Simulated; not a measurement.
Level of theory: DFT PBE, scalar-relativistic, plane waves, PAW. Cutoff 420 eV, Γ-centred meshes of about 0.25 Å⁻¹ or finer for metals and 0.3 Å⁻¹ for insulators (2π included), Gaussian smearing. No spin polarisation.

All energies are static (0 K, no zero-point motion).

Two forms of Si4B were relaxed alike.

1.

```xyz
10
Lattice="1.8206 1.0511 15.2198 -1.8206 1.0511 15.2198 0.0000 -2.1022 15.2198" Properties=species:S:1:pos:R:3 pbc="T T T"
Si    0.0000    0.0000   16.6862
Si    0.0000    0.0000   19.0627
Si    0.0000    0.0000   37.5882
Si    0.0000    0.0000   35.2366
Si    0.0000    0.0000    8.0711
Si    0.0000    0.0000   10.4227
Si    0.0000    0.0000   28.9731
Si    0.0000    0.0000   26.5966
B     0.0000    0.0000    0.8427
B     0.0000    0.0000   44.8166
```

2.

```xyz
10
Lattice="-4.0807 4.0807 2.5572 4.0807 -4.0807 2.5572 4.0807 4.0807 -2.5572" Properties=species:S:1:pos:R:3 pbc="T T T"
Si    1.5083    3.3471    0.1340
Si    2.5724    4.8143   -1.4126
Si    2.5724    0.7336    2.6911
Si    3.3471    2.5724    1.4126
Si   -0.7336    2.5724    2.4232
Si    1.5083   -0.7336    1.1446
Si    0.7336    1.5083    3.9697
Si    4.8143    1.5083   -0.1340
B     0.0000    4.0807    1.2786
B     0.0000    0.0000    0.0000
```

Task: Which is lower in energy, and by how much?

Result: Cell 2 is lower, by 126 meV/atom. Cell 1 has Si and B ordered on diamond sites, space group R-3m (No. 166), 17.5 Å³/atom and no gap on its mesh; cell 2 has Si and B ordered on diamond sites, space group I4_1/a (No. 88), 17.0 Å³/atom and no gap. Counting Si atoms around B (those within 1.25 times the shortest such distance or 1.15 times the sum of covalent radii, 1.27 where that leaves under three), cell 1 has B 3 and cell 2 has B 4. Cell 1 holds Si–Si nets (shortest 2.30 Å) and B–B pairs (shortest 1.69 Å); cell 2 holds Si–Si bonds in all directions (shortest 2.37 Å). Even the lower one lies +0.14 eV/atom against the reference forms of the elements (uncorrected), so neither is stable at this level. Both come from trial cells of a structure search.

With atoms moved at random, cell 2 came back. Cell 1 had no clear such test and can be a saddle point.

Wall-clock times, where recorded: PBE cell relaxation (2 runs, 10 atoms), 52 s to 2.2 min each on one thread; PBE phonon run, 14 min on 3 threads. They ran on Intel Xeon 6975P-C (Granite Rapids). Launch command of the longest: `dft run input.yaml --threads 3 --pin off --max-ram 7680MiB --backend cpu --events-out ev --progress --plain --runs-dir out`. The times give a sense of scale, and aren't a controlled comparison. The hosts were shared, so the times are rough. The program was a development build.
